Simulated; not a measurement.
## Si started on a Ga site in wurtzite GaN, 96 atoms, charge 0

The calculation used DFT, PBEsol, PAW, plane waves.

Command:

```sh
dft run in.yaml --threads 8 --pin off --max-ram 118750MiB --runs-dir r --events-out ev --progress --plain --backend cuda --devices 0, --max-vram 170GiB
```

The input less its lattice and atoms (starting moments on atoms near the defect: 1 μB in all):

```yaml
crystal:
  symmetry: { detect: false }
kpoints:
  mp_grid: { grid: [1, 1, 1], shift: [0.25, 0.25, 0.25] }
hamiltonian:
  xc: pbesol
magnetization:
  spin_polarized: true
scf:
  occupations: { method: fermi_dirac, width: 0.01 }
relax:
  f_tol: 0.03
  max_steps: 80
  escape_saddle: false
  adjacent_minimum: "off"
output:
  forces: true
  eigenvalues: true
  populations: true
```

Start:

```xyz
96
Lattice="9.5482 0.0000 0.0000 0.0000 11.0254 0.0000 0.0000 0.0000 10.3712" Properties=species:S:1:pos:R:3 pbc="T T T"
Ga    1.6105    0.9395    2.6288
Ga    1.5652    0.9040    7.8108
Ga    0.0077    3.6634    2.5805
Ga    9.5434    3.6652    7.7930
Ga    4.8034    0.9414    2.6385
Ga    4.7836    0.9372    7.7683
Ga    3.2034    3.6404    2.5888
Ga    3.1771    3.6589    7.7871
Ga    1.6018    6.3985    2.6138
Ga    1.5474    6.4615    7.7232
Ga    9.5461    9.1974    2.5865
Ga    9.5389    9.1666    7.7826
Ga    7.9791    0.9445    2.5690
Ga    7.9469    0.8721    7.8083
Ga    6.3819    3.6781    2.5626
Ga    6.3907    3.6727    7.7739
Ga    4.7820    6.4423    2.6063
Ga    4.7732    6.4312    7.7472
Ga    3.1590    9.1894    2.5595
Ga    3.1631    9.1631    7.7715
Ga    7.9890    6.4341    2.5764
Ga    7.9820    6.4140    7.7744
Ga    6.3643    9.1416    2.5799
Ga    6.3528    9.1960    7.7815
Ga    9.5326    1.8113    5.1975
Ga    0.0009    1.8499   10.3576
Ga    3.1468    1.8920    5.1906
Ga    3.1664    1.8770   10.3417
Ga    1.5996    4.5683    5.1778
Ga    1.5617    4.6229   10.3302
Ga    0.0171    7.3473    5.2152
Ga    9.5020    7.3648   10.3664
Ga    6.3618    1.8368    5.2076
Ga    6.3931    1.8587    0.0084
Ga    4.7317    4.6166   10.3277
Ga    3.1976    7.3393    5.1752
Ga    3.2167    7.3728   10.3620
Ga    1.6058   10.1239    5.1979
Ga    1.6242   10.0771    0.0189
Ga    7.9776    4.6125    5.1823
Ga    7.9553    4.5989    0.0301
Ga    6.3603    7.3601    5.1557
Ga    6.3952    7.3467    0.0247
Ga    4.7971   10.1380    5.1741
Ga    4.7844   10.1151   10.3577
Ga    7.9476   10.1298    5.1710
Ga    7.9504   10.1102    0.0084
N     0.0332    1.8263    1.9560
N     0.0233    1.8470    7.1750
N     3.1470    1.8092    1.9405
N     3.1843    1.8316    7.1581
N     1.5691    4.6222    1.9787
N     1.5940    4.5882    7.1676
N     9.5341    7.3677    1.9616
N     9.5392    7.3635    7.1306
N     6.3161    1.8563    1.9771
N     6.3907    1.8510    7.1479
N     4.7787    4.5980    1.9201
N     4.7787    4.6087    7.1294
N     3.1877    7.3693    1.9743
N     3.2124    7.3331    7.1293
N     1.5906   10.1011    1.9476
N     1.5680   10.1223    7.1617
N     7.9417    4.5786    1.9616
N     7.9963    4.5619    7.1501
N     6.3687    7.3548    1.9249
N     6.3728    7.3346    7.1221
N     4.7815   10.1117    1.9334
N     4.7923   10.1148    7.1524
N     7.9501   10.1055    1.9669
N     7.9277   10.1217    7.0990
N     1.5970    0.8911    4.5610
N     1.5692    0.9200    9.7313
N     9.5442    3.6832    4.5620
N     0.0374    3.6477    9.7473
N     4.7703    0.9431    4.5051
N     4.7711    0.9253    9.7034
N     3.1704    3.6671    4.5529
N     3.1995    3.6928    9.7191
N     1.6327    6.4417    4.5465
N     1.6204    6.3933    9.7242
N     0.0111    9.2025    4.5648
N     9.5444    9.2227    9.7294
N     7.9663    0.8845    4.5194
N     7.9511    0.8936    9.7636
N     6.3650    3.6547    4.5411
N     6.3688    3.6839    9.6981
N     4.7998    6.4145    4.5560
N     4.7656    6.4303    9.7557
N     3.1754    9.1904    4.5621
N     3.1655    9.1795    9.7406
N     7.9645    6.4255    4.5130
N     7.9679    6.4236    9.7295
N     6.3802    9.2118    4.5032
N     6.3811    9.2244    9.6895
Si    4.7633    4.6144    5.1971
```

Steps:

```tsv
step	energy less the first (eV)	largest force component (eV/Å)
start	0.000	2.678
1	-1.529	1.746
2	-2.253	0.129
3	-2.256	0.062
4	-2.258	0.004
```

End:

```
Ga N Si
1.0
     9.54824    0.00000    0.00000
     0.00000   11.02535    0.00000
     0.00000    0.00000   10.37124
Ga N Si
47 48 1
Direct
  0.16702 0.08371 0.24971
  0.16676 0.08325 0.75032
  0.00017 0.33290 0.24950
  0.00013 0.33308 0.75052
  0.50017 0.08332 0.24942
  0.50011 0.08304 0.75081
  0.33511 0.33435 0.24953
  0.33275 0.33316 0.74766
  0.16654 0.58365 0.24939
  0.16628 0.58374 0.75074
  0.00015 0.83399 0.24993
  0.00010 0.83389 0.75003
  0.83328 0.08370 0.24971
  0.83348 0.08329 0.75032
  0.66519 0.33435 0.24957
  0.66749 0.33317 0.74769
  0.50013 0.58172 0.24954
  0.50013 0.58405 0.74775
  0.33382 0.83325 0.24973
  0.33341 0.83353 0.75034
  0.83373 0.58365 0.24940
  0.83389 0.58371 0.75079
  0.66646 0.83327 0.24974
  0.66682 0.83356 0.75033
  0.00038 0.16656 0.50063
  0.00034 0.16656 0.99999
  0.33583 0.16680 0.50078
  0.33383 0.16732 0.99972
  0.16701 0.41829 0.50060
  0.16744 0.41669 0.99977
  0.00031 0.66800 0.50011
  0.00032 0.66728 0.00002
  0.66490 0.16685 0.50078
  0.66685 0.16732 0.99973
  0.50033 0.41676 0.99840
  0.33265 0.66504 0.50070
  0.33409 0.66638 0.99969
  0.16808 0.91701 0.49994
  0.16717 0.91681 0.00014
  0.83365 0.41830 0.50063
  0.83323 0.41668 0.99982
  0.66799 0.66508 0.50072
  0.66652 0.66638 0.99971
  0.50032 0.91592 0.50044
  0.50032 0.91658 0.00002
  0.83262 0.91703 0.49993
  0.83348 0.91680 0.00014
  0.00018 0.16655 0.18830
  0.00015 0.16673 0.68859
  0.33374 0.16813 0.18909
  0.33383 0.16686 0.68806
  0.16773 0.41628 0.18928
  0.16665 0.41700 0.68793
  0.00016 0.66705 0.18831
  0.00009 0.66696 0.68829
  0.66663 0.16812 0.18908
  0.66643 0.16689 0.68809
  0.50017 0.41678 0.18621
  0.50018 0.41674 0.67236
  0.33460 0.66598 0.18906
  0.33332 0.66641 0.68803
  0.16731 0.91691 0.18862
  0.16716 0.91685 0.68806
  0.83264 0.41628 0.18931
  0.83359 0.41696 0.68795
  0.66571 0.66598 0.18910
  0.66695 0.66645 0.68802
  0.50016 0.91691 0.18826
  0.50013 0.91671 0.68849
  0.83303 0.91689 0.18862
  0.83310 0.91690 0.68806
  0.16876 0.08540 0.43834
  0.16741 0.08369 0.93852
  0.00038 0.33356 0.43831
  0.00033 0.33360 0.93874
  0.50036 0.08296 0.43785
  0.50031 0.08356 0.93882
  0.34714 0.34042 0.44293
  0.33447 0.33402 0.93551
  0.16659 0.58351 0.43776
  0.16698 0.58340 0.93880
  0.00034 0.83481 0.43832
  0.00031 0.83382 0.93828
  0.83198 0.08539 0.43836
  0.83325 0.08368 0.93851
  0.65352 0.34049 0.44302
  0.66617 0.33402 0.93554
  0.50035 0.56948 0.44291
  0.50030 0.58245 0.93553
  0.33486 0.83110 0.43827
  0.33373 0.83303 0.93851
  0.83399 0.58353 0.43777
  0.83361 0.58340 0.93886
  0.66580 0.83113 0.43829
  0.66688 0.83302 0.93851
  0.50030 0.41675 0.49969
```

The run converged.

Time: 6.7 s of wall time on one NVIDIA GB200 with 8 processor threads, on a host shared with other runs; peak host memory 2.1 GiB.

Task: How much energy did the relaxation gain, and which atom moved most?

Result: 2.26 eV in 4 steps, from a start with small random displacements; atom 78 (N) moved 0.17 Å, the median atom 0.03 Å (drift of the whole cell removed).

The moment started at 1 μB and ended at 0.0 μB; no other spin state is shown. The program warned that the state may not be the lowest. The one k point has no symmetry partners, which can distort the end along one axis.
